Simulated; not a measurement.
Two free-standing sheets computed with a PAW code: SiC (honeycomb monolayer, relaxed with r2SCAN, a = 3.078 Å); SnO2 (1T monolayer, relaxed with r2SCAN, a = 3.189 Å). Levels count from the vacuum; they are Kohn-Sham or hybrid levels of free sheets, without interface dipoles, strain from stacking or quasiparticle shifts. No spin polarisation and no zero-point or thermal terms; whether a cell exists isn't addressed.

```
 level  SiC valence top (eV)  SiC conduction bottom (eV)  SnO2 valence top (eV)  SnO2 conduction bottom (eV)
   PBE                 -5.02                       -2.44                  -8.29                        -5.42
r2SCAN                 -5.18                       -2.31                  -8.72                        -5.28
 HSE06                 -5.49                       -2.11                  -9.54                        -5.08
  PBE0                 -5.84                       -1.76                  -9.95                        -4.74
```

**Work out the band offsets of the pair with HSE06.** Valence offset: -5.49 − (-9.54) = 4.05 eV, with SiC on top. Conduction offset: |-2.11 − (-5.08)| = 2.97 eV, with SnO2 lower.

**Which type of alignment is that, and where do carriers collect?** Type II: holes collect in SiC and electrons in SnO2, across an interlayer gap of -5.08 − (-5.49) = 0.41 eV. The levels disagree: PBE type III, r2SCAN type III, HSE06 type II, PBE0 type II.

**What is the lattice mismatch?** (3.189 − 3.078)/3.078 = +3.6 %, so a stack forms a moiré pattern or strains both layers.

**Do the edges of SnO2 straddle the water redox levels at pH 0, −4.44 and −5.67 eV?** The conduction bottom, -5.08 eV, lies 0.64 eV below H⁺/H₂, and the valence top, -9.54 eV, 3.87 eV below O₂/H₂O: no.

Spin-orbit coupling is left out, which matters wherever the heavy atoms make up the band edges.

Where an edge lies off the special points, it is a point of the mesh or the k point where a search put PBE's edge or least direct gap, reused for the other functionals, whose own edges may lie a little apart; PBE's own value is read along its path and can be a few hundredths of an eV high.

The meshes of the hybrids are coarse, so their gaps aren't converged to the digits shown.

Wall time of the runs, where recorded: PBE band structure (2 runs, 2 to 3 atoms), 3 to 5.7 s each on 2 threads; r2SCAN single point (2 runs, 2 to 3 atoms), 4.7 to 8.8 s each on 2 threads; r2SCAN relaxation (2 atoms), 16 s on one NVIDIA H100 GPU, with 2 threads; PBE relaxation (2 atoms), 27 s on one NVIDIA H100 GPU, with 2 threads; HSE06 single point (2 atoms), 29 s on one NVIDIA H100 GPU, with 2 threads; PBE0 single point (2 atoms), 56 s on one NVIDIA H100 GPU, with 2 threads. They ran on 2 threads of AMD EPYC 7R13 (Zen 3), where recorded, plus one NVIDIA H100 GPU for 4 of the runs. This isn't a like-for-like benchmark. Some hosts were shared with other jobs. The program was a development build.
